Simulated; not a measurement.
Level of theory: DFT PBE, scalar-relativistic, plane waves, PAW. Settings: cutoff 420 eV, Γ-centred meshes spaced at most about 0.3 Å⁻¹, and about 0.25 Å⁻¹ or finer for metals (2π included), Gaussian smearing. No spin polarisation.

Each guess is relaxed in cell and atoms at zero pressure, on a coarse mesh first where it starts far from rest and then on a converged one. The steps can't lower the symmetry of the start, but it can rise. Energies are static (0 K, no zero-point motion).

Two unrelaxed guesses for HfH₂F₂:

Guess 1.

```
CELL_PARAMETERS angstrom
-1.35572 2.15008 4.55810
1.35572 -2.15008 4.55810
1.35572 2.15008 -4.55810
ATOMIC_POSITIONS crystal
Hf 0.00000 0.00000 0.00000
H 0.32114 0.32114 0.00000
H 0.67886 0.67886 0.00000
F 0.13078 0.63078 0.50000
F 0.86922 0.36922 0.50000
```

Guess 2.

```
CELL_PARAMETERS angstrom
-1.81469 1.81469 4.16338
1.81469 -1.81469 4.16338
1.81469 1.81469 -4.16338
ATOMIC_POSITIONS crystal
Hf 0.00000 0.00000 0.00000
H 0.75000 0.25000 0.50000
H 0.25000 0.75000 0.50000
F 0.38000 0.38000 0.00000
F 0.62000 0.62000 0.00000
```

Question: Where do they end, and which end is lower?

Answer: Guess 1 ends lower, by 0.57 eV/atom. Guess 1: Immm at 10.6 Å³/atom → Immm at 21.8 Å³/atom; Guess 2: I4/mmm at 11.0 Å³/atom → I4/mmm at 11.9 Å³/atom. Counting F or H atoms around Hf (for each partner element, those within 1.25 times its shortest distance or 1.15 times the sum of covalent radii, where it is the nearest in units of that sum or under 1.3), the end of guess 1 has Hf 4 and the end of guess 2 has Hf 2. The end of guess 1 holds H–H pairs as short as in free H₂ molecules (shortest 0.75 Å); in the end of guess 2 the shortest H–H distance is 3.02 Å. End of guess 1. Conventional cell: a = 2.772 Å, b = 8.351 Å, c = 9.400 Å. Hf has 4 F at 2.13 Å and 2 Hf at 2.77 Å; around H lies 1 H at 0.75 Å; F is surrounded by 2 Hf at 2.13 Å. End of guess 2. Conventional cell: a = 4.434 Å, c = 6.040 Å. Around Hf lie 2 F at 1.92 Å; H has 4 F at 2.25 Å (long against covalent radii, as for large ions); around F lie 1 Hf at 1.92 Å, 1 F at 2.20 Å and 4 H at 2.25 Å.

Ends held by symmetry can be saddle points. Neither end is the lowest form computed: that has space group Cmmm (No. 65) and lies 0.32 eV/atom below the better end. Weakly bound directions are ill-defined at this level, which has no dispersion term (Immm), and this can change margins and order among such cells. Spin–orbit coupling, which can matter for Hf, is left out. With hydrogen, zero-point motion can shift such differences by 10 meV/atom or more. Some candidate types were left out of the draw beforehand, so a known form may be missing.
